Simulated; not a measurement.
All numbers below come from an electronic-structure code, DFT PBE, scalar-relativistic, plane waves, PAW. All cells share a 420 eV cutoff and Γ-centred k meshes spaced at most about 0.3 Å⁻¹ (about 0.25 or finer for metals, 2π included). No spin polarisation.

Temperature and zero-point effects are left out.

Two forms of AgIrC6N6 were relaxed alike.

1.

```
Ag Ir C N
1.0
     0.00000    5.34059    5.34059
     5.34059    0.00000    5.34059
     5.34059    5.34059    0.00000
Ag Ir C N
1 1 6 6
Direct
  0.50000 0.50000 0.50000
  0.00000 0.00000 0.00000
  0.81138 0.18862 0.18862
  0.18862 0.81138 0.18862
  0.18862 0.18862 0.81138
  0.18862 0.81138 0.81138
  0.81138 0.18862 0.81138
  0.81138 0.81138 0.18862
  0.70238 0.29762 0.29762
  0.29762 0.70238 0.29762
  0.29762 0.29762 0.70238
  0.29762 0.70238 0.70238
  0.70238 0.29762 0.70238
  0.70238 0.70238 0.29762
```

2.

```
Ag Ir C N
1.0
     0.00000    5.36468    5.36468
     5.36468    0.00000    5.36468
     5.36468    5.36468    0.00000
Ag Ir C N
1 1 6 6
Direct
  0.00000 0.00000 0.00000
  0.50000 0.50000 0.50000
  0.79399 0.20601 0.20601
  0.20601 0.79399 0.20601
  0.20601 0.20601 0.79399
  0.20601 0.79399 0.79399
  0.79399 0.20601 0.79399
  0.79399 0.79399 0.20601
  0.68553 0.31447 0.31447
  0.31447 0.68553 0.31447
  0.31447 0.31447 0.68553
  0.31447 0.68553 0.68553
  0.68553 0.31447 0.68553
  0.68553 0.68553 0.31447
```

Problem. Which arrangement of the elements on these sites is preferred, and by what margin?

Solution. Cell 1 is lower, by 142 meV/atom. The two share one framework of sites and differ in which element sits where. Cell 1 has space group Fm-3m (No. 225), 21.8 Å³/atom and no gap on its mesh; cell 2 has space group Fm-3m (No. 225), 22.1 Å³/atom and no gap. The shortest distance is 1.16 Å (C–N) in cell 1 and 1.16 Å (C–N) in cell 2. Even the lower one lies +0.58 eV/atom against the reference forms of the elements (uncorrected), so neither is stable at this level. In cell 1, around Ag lie 6 N at 2.16 Å; Ir has 6 C at 2.01 Å; C is surrounded by 1 N at 1.16 Å and 1 Ir at 2.01 Å; around N lie 1 C at 1.16 Å and 1 Ag at 2.16 Å. In cell 2, Ag has 6 C at 2.21 Å; Ir has 6 N at 1.99 Å; C has 1 N at 1.16 Å and 1 Ag at 2.21 Å; around N lie 1 C at 1.16 Å and 1 Ir at 1.99 Å. Both come from invented guesses.

These runs have no spin–orbit coupling, which can matter for Ir. Cells relaxed within their symmetry can be saddle points.
